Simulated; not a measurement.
## MnSnO$_{3}$ in the program, settings compared

Run with:

```bash
dft run input.yaml --threads 1 --pin off --max-ram 2560MiB --backend cpu --events-out ev --progress --plain --runs-dir out
```

input.yaml:

```yaml
crystal:
  lattice:
    - [2.50012136, 4.33033372, 0.0]
    - [-2.50012136, 4.33033372, 0.0]
    - [0.0, -2.88688915, 4.77954503]
  atoms:
    - { symbol: Sn, position: [0.15768, 0.15768, 0.47304] }
    - { symbol: Sn, position: [0.84232, 0.84232, 0.52696] }
    - { symbol: Mn, position: [0.3597, 0.3597, 0.0791] }
    - { symbol: Mn, position: [0.6403, 0.6403, 0.9209] }
    - { symbol: O, position: [0.56217, 0.95547, 0.72231] }
    - { symbol: O, position: [0.20467, 0.56217, 0.72231] }
    - { symbol: O, position: [0.95547, 0.20467, 0.72231] }
    - { symbol: O, position: [0.43783, 0.04453, 0.27769] }
    - { symbol: O, position: [0.79533, 0.43783, 0.27769] }
    - { symbol: O, position: [0.04453, 0.79533, 0.27769] }
  symmetry: { tolerance: 0.0003 }
kpoints:
  mp_grid: { grid: [4, 4, 4], shift: [0, 0, 0] }
magnetization:
  spin_polarized: false
scf:
  occupations: { method: cold, width: 0.1055 }
hamiltonian:
  pseudopotentials: { kind: paw }
  xc: r2scan
total_charge: -2
basis:
  ecutwfc: 500
output:
  forces: true
  stress: true
  eigenvalues: true
```

Origin of the cell: a known structure type with other elements, at an estimated volume, so it need not be a known compound.

Output of this run (shortened):

```
Warning: crystal.lattice misses the space group found at crystal.symmetry.tolerance 3.0e-4 in a digit that the deck types, which is why this is a warning: making the lattice exact moves one o […]
Pseudopotentials: kind: paw
Pseudopotential: Sn, paw, valence charge 14, recommended cutoff 500 eV (meta_gga), Sn.paw
Pseudopotential: Mn, paw, valence charge 15, recommended cutoff 500 eV (meta_gga), Mn.paw
Pseudopotential: O, paw, valence charge 6, recommended cutoff 500 eV (meta_gga), O.paw
Functional definition: r2SCAN
  exchange = r2scan_x(k0 = k0, k1 = k1, a1 = a1)
  correlation = r2scan_c
Crystal: 10 atoms, lattice volume = 103.490 Å³
Basis set: ecut = 500 eV, 2615 PW (Γ), exchange–correlation on 160×160×180 points (64 copies of the dense FFT grid, shifted against one another)
Bands: 58, of which v1, the nominal top of the filled ones, is band 48 counted from 1 (47 counted from 0)
[… 12 lines left out …]
Initial density: superposition of atomic densities (neutral atoms scaled as one to the charged cell's electrons: chi_scale 0, normalization atom), corrected by the library's trained network
Functional: x = r2scan, c = r2scan; τ floored in thin density (d = 2e-4 eV/Å³)
SCF iter   1: F=—  HF=-23259.214053 eV  Δρ=5.90e-2  dr2=3.10e0  dr2_τ=9.22e-1  defer=1
SCF iter   2: F=—  HF=-23259.850549 eV  S|Δr|=    0.00e0  Δρ=6.10e-2  dr2=2.55e0  dr2_τ=5.94e-2  defer=73
SCF iter   3: F=—  HF=-23258.894663 eV  S|Δr|=    0.00e0  Δρ=8.23e-3  dr2=3.76e-2  dr2_τ=3.42e-3  defer=73
SCF iter   4: F=—  HF=-23258.915895 eV  S|Δr|=    0.00e0  Δρ=7.12e-3  dr2=3.69e-2  dr2_τ=5.43e-4  defer=30
SCF iter   5: F=—  HF=-23258.906508 eV  S|Δr|=    0.00e0  Δρ=1.43e-3  dr2=1.00e-3  dr2_τ=5.65e-5  defer=30
SCF iter   6: F=—  HF=-23258.906717 eV  S|Δr|=    0.00e0  Δρ=7.92e-4  dr2=2.25e-4  dr2_τ=2.41e-5  defer=30
SCF iter   7: F=—  HF=-23258.906713 eV  S|Δr|=    0.00e0  Δρ=1.71e-4  dr2=1.23e-5  dr2_τ=1.32e-6  defer=30
SCF iter   8: F=—  HF=-23258.906858 eV  S|Δr|=    0.00e0  Δρ=4.82e-5  dr2=1.13e-6  dr2_τ=6.39e-8  defer=30
SCF iter   9: F=-23258.906859 eV  HF=-23258.906859 eV  S|Δr|=    0.00e0  Δρ=1.39e-5  dr2=8.43e-8  dr2_τ=6.51e-9
SCF 1 converged in 9 iterations: F = -23258.906859 eV  dr2 = 8.43e-8
SCF converged after 9 iterations
Stability not checked: this state was not tested for a lower state beside it, because cold or Methfessel-Paxton smearing, or corrected tetrahedra, fill the levels in a way that the test cannot read (fill_not_monotonic; […]
Free energy (F): -23258.906859 eV
Harris-Foulkes:  -23258.906859 eV  (|F-HF|=1.92e-8)
Internal energy: -23258.938907 eV  (E = F + TS)
E sigma→0 (E₀):  -23258.917542 eV
Entropy (-TS):   0.032049 eV (3.205 meV/atom)
Fermi energy:    16.123481 eV
--- Per-component energies (eV) ---
  E_band       = -479.372155
  E_kinetic    = 2137.137302
  E_local      = -7406.050469  (includes V_loc(G=0)·N_el)
  E_nonlocal   = 752.015297
  E_hartree    = 3411.920150
  E_xc         = -1429.527921
  E_vxc        = -1193.888582  (∫ρ·V_xc dr)
  E_paw        = -11958.942144  (= ΣΔE_a)
  E_vpaw       = -1668.188661  (= ΣTr[D̂ρ^β])
  E_aug_tail   = 0.006310  (compensation charges beyond the density's cutoff)
  E_vtau       = 75.752367  (kinetic-family band-sum trace: ∫τ·v_τ [+ j·A + Jᵃ·Aᵃ] dr)
  E_ewald      = -8766.210340
  E_core_change = 0.712908  (= ΣΔE_core)
  E_smearing   = 0.032049  (= −TS)
  E_deformation_potential = -41.605592  (in the stress; not in F)
  Σ components = -23258.906859   (vs F -23258.906859, Δ=0.00e0)
[… 6 lines left out …]
  atom   6  O      2.310016     1.702259     3.927362
  atom   7  O     -2.629207     1.149403     3.927362
  atom   8  O     -0.319191     2.851662    -3.927362
  atom   9  O     -2.310016    -1.702259    -3.927362
  atom  10  O      2.629207    -1.149403    -3.927362
  max |Σ_I F_I| component: 1.33e-15 eV/Å
--- Stress (GPa, compression-positive) ---
       44.684576       0.000826       0.000000
       -0.000826      44.684576       0.000000
       -0.000000       0.000000      27.817173
  P = ⅓ Tr σ = 39.0621 GPa (390.621 kbar)
```

The same input was run again with these changes:

1. `hamiltonian.hubbard` default → { sites: [{ species: Mn, l: d, u_eff: 5.0 }], double_counting: amf }; `scf.eigensolver.kind` default → davidson
2. `crystal.symmetry` { tolerance: 0.0003 } → { detect: false }
3. `basis.ecutwfc` 500 → "300 eV"; `scf.lower_state_search` default → light; `hamiltonian.hubbard` default → { sites: [{ species: Mn, l: d, u_eff: 8.0 }], double_counting: fll }
4. `hamiltonian.xc` r2scan → lda

```csv
run,end,SCF iterations,P (GPa),max force component (eV/Å),moment (μB),ΔE(σ→0) (meV/atom)
base,converged,9,–,3.927,–,0
1,converged,16,–,3.582,–,–
2,converged,9,–,3.927,–,0.00
3,converged,15,–,3.624,–,–
4,converged,12,–,3.998,–,–
```

Energies are compared only where functional, datasets, charge and starting cell are the same.

Not properties of the system: run 3 (too coarse or loose: `basis.ecutwfc` = "300 eV").

Caveats of the base run: charged cell with a uniform background, whose pressure depends on convention; no spin polarisation, so a magnetic state may lie lower; the given cell is far from equilibrium, with atoms too close or a volume far off; the k mesh is coarse if the cell is a metal.

Run 3: the cutoff lies below the datasets' advice.

The base run took 9.5 s on 1 thread of AMD EPYC 9R14 (Zen 4) (shared host), peak memory 0.8 GiB, from the program's own first density.
